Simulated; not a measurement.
EuP, relaxed from a wurtzite start to space group P6_3/mmc (read at 0.02 Å): a workflow

The computed numbers are results of PBEsol, scalar-relativistic (collinear spin) in a plane-wave PAW code at 420 eV, 8×8×4 k-mesh, Gaussian smearing of 0.05 eV; PAW files: the program's generated set soft_2.

This is a trial structure: such lanthanide and actinide compounds mostly take the rock-salt structure.

The start:

```yaml
crystal:
  lattice:
    - [4.45794, 0.00000, 0.00000]
    - [-2.22897, 3.86069, 0.00000]
    - [0.00000, 0.00000, 7.30107]
  atoms:
    - { symbol: Eu, position: [0.66667, 0.33333, 0.00000] }
    - { symbol: Eu, position: [0.33333, 0.66667, 0.50000] }
    - { symbol: P, position: [0.66667, 0.33333, 0.62520] }
    - { symbol: P, position: [0.33333, 0.66667, 0.12520] }
```

Starting moments (μB, in the order of the atoms): 6.0, 6.0, 0.0, 0.0.

The runs in order:

```
run   level  k-mesh                    kind  V (Å³/atom)  P (GPa)  E − E(final) (meV/atom)  gap on the mesh (eV)  largest moment (μB)
  1  PBEsol   8×8×4  cell and atoms relaxed        29.68      0.1                      0.0                 metal                 6.37
```

Cell and atoms are those of this level's equilibrium.

The final structure (symmetry read at 0.01 Å). Symmetry: P6_3/mmc, No. 194, hexagonal system. The conventional cell has a = 4.904 Å, b = 4.904 Å, c = 5.700 Å, α = 90.00°, β = 90.00°, γ = 120.00°. Eu (site symmetry -6m2) is surrounded by 5 P at 2.83 to 2.85 Å. Around P (site symmetry -6m2) lie 5 Eu at 2.83 to 2.85 Å. (Neighbours are counted to 15 % beyond the shortest distance.)

- At the final geometry the gap, band path included, is zero (metallic) and the site spin moments are Eu 6.37; P -0.20 μB.
- Against the elements' standard states, run alike and uncorrected, the formation energy is -0.90 eV/atom.
- The runs in the table took roughly 12 core-minutes.

**Reading the result.**

Formal charges Eu³⁺, P³⁻ leave Eu³⁺ with an open 4f⁶ shell. Nothing in this functional splits the part-filled shell enough, so f states lie at the Fermi level.

Without a U the 4f levels of Eu lie too near the Fermi level, so their share of the states there, and what hangs on it, is overstated. Spin–orbit coupling, which matters for such heavy elements, is left out. The run wasn't fully tested for a lower electronic state. Site moments are of spin, integrated over atomic spheres. For an f⁶ shell, the formal count of Eu here, Hund's rules give L = S = 3 and J = 0, a non-magnetic ion. Spin-polarised DFT, with or without U, favours a large spin moment instead, a known failure, so moments and magnetic energies here aren't predictions. No antiparallel order was tried.
